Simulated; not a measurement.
**SbO2: from a trial structure to a relaxed crystal**

Level of theory: DFT PBE, scalar-relativistic, plane waves, PAW. Cutoff 420 eV, Γ-centred k mesh, Gaussian smearing, no spin polarisation in the final step.

SbO2 was placed on the anti-cuprite structure type (Pn-3m, No. 224), with Sb in place of O, O in place of Cu, at a guessed volume.

```
CELL_PARAMETERS angstrom
4.54777 0.00000 0.00000
0.00000 4.54777 0.00000
0.00000 0.00000 4.54777
ATOMIC_POSITIONS crystal
Sb 0.00000 0.00000 0.00000
Sb 0.50000 0.50000 0.50000
O 0.25000 0.25000 0.25000
O 0.25000 0.75000 0.75000
O 0.75000 0.75000 0.25000
O 0.75000 0.25000 0.75000
```

Cell and atoms relax at zero pressure; the relaxation can't lower the symmetry of the start. After a coarse first stage the cell is made exact in the group found at 0.06 Å.

The zero of energy is the elements' standard structures at the same level (O₂ as a molecule); no fitted shifts are applied.

**Question.** Which crystal results?

**Answer.** It keeps Pn-3m (No. 224). The result has the cuprite structure. Conventional cell: a = 4.628 Å. Around Sb lie 4 O at 2.00 Å; around O lie 2 Sb at 2.00 Å.

```cif
data_structure
_symmetry_space_group_name_H-M 'Pn-3m:1'
_symmetry_Int_Tables_number 224
_cell_length_a 4.6281
_cell_length_b 4.6281
_cell_length_c 4.6281
_cell_angle_alpha 90.000
_cell_angle_beta 90.000
_cell_angle_gamma 90.000
_cell_volume 99.13
loop_
_atom_site_label
_atom_site_type_symbol
_atom_site_symmetry_multiplicity
_atom_site_Wyckoff_symbol
_atom_site_fract_x
_atom_site_fract_y
_atom_site_fract_z
_atom_site_occupancy
Sb1 Sb 2 a 0.00000 0.00000 0.00000 1
O1 O 4 b 0.25000 0.25000 0.25000 1
```

**Question.** What are its volume, energy, density and gap?

**Answer.** The volume per atom is 16.52 Å³, the density is 5.15 g/cm³ and the energy over the elements is -0.93 eV/atom. The gap on the 8×8×8 mesh is 0 eV (a metal).

The final run used a 8×8×8 mesh on its 6-atom cell and 0.10 eV smearing. The k mesh leaves about 4 meV/atom of noise in metals. Spin–orbit coupling is left out. Symmetry constrained the relaxation, so the result can be a saddle point.

Cost: 3 runs of about 0.53 core-minutes in all, on Arm Neoverse V2 (shared hosts).